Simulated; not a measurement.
Input and command of a plane-wave DFT calculation:

```yaml
crystal:
  lattice:
    - [3.0821069894, 0.0, 0.0]
    - [0.0, 3.0821069894, 0.0]
    - [0.0, 0.0, 3.0821069894]
  atoms:
    - { symbol: Ti, position: [0.5, 0.5, 0.5] }
    - { symbol: Ru, position: [0.0, 0.0, 0.0] }
basis:
  ecutwfc: 420
kpoints:
  mp_grid: { grid: [18, 18, 18] }
hamiltonian:
  xc: pbe
scf:
  occupations: { method: gaussian, width: 0.1 }
output:
  forces: true
  stress: true
  eigenvalues: true
relax:
  adjacent_minimum: "off"
  f_tol: 0.01
  max_steps: 80
  cell: { stress_tol: 0.05 }
```

```bash
dft run input.yaml --threads 1 --pin off --max-ram 2560MiB --backend cpu --events-out ev --progress --plain --runs-dir out
```

Processor: Intel(R) Xeon(R) Platinum 8375C CPU @ 2.90GHz (Ice Lake), 1 thread, on a host shared with other jobs.

Task: How long does it run, and how much memory does it take?

Result: About 26 s on 1 thread of Intel(R) Xeon(R) Platinum 8375C CPU @ 2.90GHz (Ice Lake) (shared host), peak memory 0.47 GiB. It solves 18 bands at 220 k points (the mesh reduced by the symmetry that the task leaves, which can be less than the crystal's) with about 587 plane waves (on the last cell), in 25 SCF iterations over 4 ionic steps.
